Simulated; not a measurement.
GdTe in the zincblende structure

Level of theory: DFT, PBE, scalar-relativistic, collinear spin; plane waves to 420 eV with PAW datasets, 10×10×10 k-mesh, Gaussian smearing of 0.05 eV; PAW files: the program's generated set soft_2.

```yaml
crystal:
  lattice:
    - [0.00000, 3.52966, 3.52966]
    - [3.52966, 0.00000, 3.52966]
    - [3.52966, 3.52966, 0.00000]
  atoms:
    - { symbol: Gd, position: [0.00000, 0.00000, 0.00000] }
    - { symbol: Te, position: [0.25000, 0.25000, 0.25000] }
```

This is a trial structure: such lanthanide and actinide compounds mostly take the rock-salt structure.

The geometry is fixed. Moments are started on Gd in several ways. q is the propagation vector of an order in a doubled cell, in units of this cell's reciprocal vectors; doubled cells take an equivalent mesh or are counted from a ferromagnetic run in the same cell, unless said otherwise. Energies count from the first row, the state in which the cell was relaxed.

The starts:
- ferromagnetic
- no spin polarisation
- antiparallel, q = (0, 0, 1/2)
- antiparallel, q = (0, 1/2, 1/2)

**Question.** Which start ends lowest?

**Answer.** Lowest: antiparallel, q = (0, 0, 1/2), though «ferromagnetic» lies within 1.5 meV/atom, too near to part.

```json
{"start": "ferromagnetic", "largest typed moment (μB)": "7.54", "ΔE (meV/atom)": "0.0", "gap on the mesh (eV)": "metal", "P (GPa)": "0.0", "final spin moments (μB)": "Gd 6.86"}
{"start": "no spin polarisation", "largest typed moment (μB)": "0.00", "ΔE (meV/atom)": "3554.8", "gap on the mesh (eV)": "0.03", "P (GPa)": "1.3", "final spin moments (μB)": "none"}
{"start": "antiparallel, q = (0, 0, 1/2)", "largest typed moment (μB)": "7.00", "ΔE (meV/atom)": "-1.5", "gap on the mesh (eV)": "0.03", "P (GPa)": "-0.4", "final spin moments (μB)": "Gd 6.80, -6.80"}
{"start": "antiparallel, q = (0, 1/2, 1/2)", "largest typed moment (μB)": "7.00", "ΔE (meV/atom)": "7.4", "gap on the mesh (eV)": "metal", "P (GPa)": "-0.5", "final spin moments (μB)": "Gd 6.76, -6.76"}
```

The program marks the state without spin polarisation as possibly unstable.

The row without spin polarisation prices the pairing of the open shell's electrons, not a magnetic ordering energy.

Gaps under about 0.06 eV aren't resolved at this smearing.

Only orders that fit these small cells were tried, so the real crystal's order may be another.

Without a U the 4f levels of Gd lie too near the Fermi level, so their share of the states there, and what hangs on it, is overstated. No spin–orbit coupling, a notable omission for heavy elements. Site moments are of spin, integrated over atomic spheres.

Run times: 6 of the runs behind this (inputs of 2 to 4 atoms) needed 46 s to 2.5 min of wall time each (median 1.7 min), on 2 threads of Arm Neoverse N1. Launch command: `dft run input.yaml --threads 2 --pin off --max-ram 2662MiB --backend cpu --events-out ev --progress --plain --runs-dir out`. The hosts were shared with other jobs. The program was a development build.
